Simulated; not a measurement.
# MgSe (P6_3mc) at 2 levels of theory

One geometry, relaxed with PBE; plane waves with PAW potentials, scalar-relativistic. No spin polarisation. Gaps are the least over mesh and band path; pressure is positive in compression.

```
Mg Se
1.0
     4.25753    0.00000    0.00000
    -2.12877    3.68713    0.00000
     0.00000    0.00000    6.86293
Mg Se
2 2
Cartesian
  2.1288 1.2290 3.4177
  0.0000 2.4581 6.8492
  2.1288 1.2290 6.0188
  0.0000 2.4581 2.5874
```

```csv
level,cutoff (eV),k mesh,gap (eV),pressure (GPa)
PBE,420,6×6×4,2.55,0.0
```

Q: What comes out on the same cell with PBEsol?

A:
| level | cutoff (eV) | k mesh | gap (eV) | pressure (GPa) |
| --- | --- | --- | --- | --- |
| PBEsol | 420 | 6×6×4 | 2.41 | -1.3 |

The structure comes from a proposed guess; another structure or a mixture of phases may lie lower.

Timing: 4 of the runs behind this (inputs of 4 atoms) took 3 to 37 s of wall time each, on one thread of AMD EPYC 9R45 (Zen 5). The hosts were shared, so the times are rough. The program was a development build.
